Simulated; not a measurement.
Relaxed sheet of MoSe2 (a trial structure of the 1T type), cell area A = 9.069 Å²:

```
CELL_PARAMETERS angstrom
3.23607 0.00000 0.00000
-1.61804 2.80252 0.00000
0.00000 0.00000 32.00000
ATOMIC_POSITIONS crystal
Mo 0.00000 0.00000 0.50000
Se 0.33333 0.66667 0.55420
Se 0.66667 0.33333 0.44580
```

Method: DFT PBE+D3(BJ), scalar-relativistic, plane waves, PAW. Plane waves to 420 eV, a k mesh through Γ of 18×18×1 on the computed 3-atom cell and Gaussian smearing (0.10 eV); no spin polarisation. No periodic images along c.

Under strain along x with y held, atoms relaxed, stress positive in compression; ΔE is the free energy at this smearing, of which the stress is the derivative:

| strain (%) | σxx (N/m) | σyy (N/m) | ΔE (meV/cell) | thickness (Å) |
| --- | --- | --- | --- | --- |
| -2 | 2.485 | -0.010 | 13.56 | 3.497 |
| +2 | -2.028 | 0.042 | 11.95 | 3.439 |

(1) Which in-plane elastic constants follow from the stresses?

(2) Do the energies agree?

(3) The unstrained thickness between the outer atoms is 3.469 Å. How does it respond?

Answers

(1) Central differences over Δε = 0.04 give C11 = 112.8 N/m from the stress along the strain and C12 = -1.3 N/m from the stress across it. The sheet is hexagonal, so C22 = C11: Poisson's ratio is C12/C11 = -0.01, Young's modulus (C11² − C12²)/C11 = 113 N/m and the shear modulus (C11 − C12)/2 = 57.1 N/m.

(2) The second difference [ΔE(−ε) + ΔE(+ε)]/(A·ε²) = (13.56 + 11.95) meV/(9.069 Å² × 0.0004) × 16.02 N/m per eV/Å² = 112.7 N/m should equal C11 = 112.8 N/m; they differ by 0.1 %, so the two routes agree. The stress in compression and in tension differ in size because of the third-order constants.

(3) d ln t/dε = (3.439 − 3.497)/(3.469 × 0.04) = -0.42: the sheet thins as it is stretched, as its bonds turn towards the plane.

The sheet resists stretching along x but transmits almost no stress to y, so a strip free to relax sideways would keep nearly its full width. In most sheets stretching draws the sides in; here the thinning takes up part of the strain as the Se layers move towards the Mo plane. That alone would still favour ordinary lateral contraction, so something must oppose it. The likely source is the d² filling of Mo: in octahedral coordination the partly filled t2g states point at neighbouring metal atoms across shared edges, and their metal–metal bonding, coupled to Se p states, can offset the usual transverse response. The near-zero Poisson's ratio is therefore better supported than its negative sign, which rests on very small transverse stresses; the energy check tests C11 alone. Undistorted 1T MoSe2 is known to be unstable towards metal–metal clustering, which the 3-atom cell forbids, so these constants describe the constrained lattice and not the distorted phase that would be expected to replace it.

Wall time of the runs with 3 atoms in the input, where recorded: PBE+D3(BJ) cell relaxation, 23 s on 2 threads of Intel Xeon 6975P-C (Granite Rapids); PBE+D3(BJ) relaxation (3 runs), 81 s to 1.7 min each on 2 threads of Arm Neoverse V2. Launch command: `dft run input.yaml --threads 2 --pin off --max-ram 5120MiB --backend cpu --events-out ev --progress --plain --runs-dir out`. The times give a sense of scale, and aren't a controlled comparison. The hosts were shared with other jobs. The program was a development build.
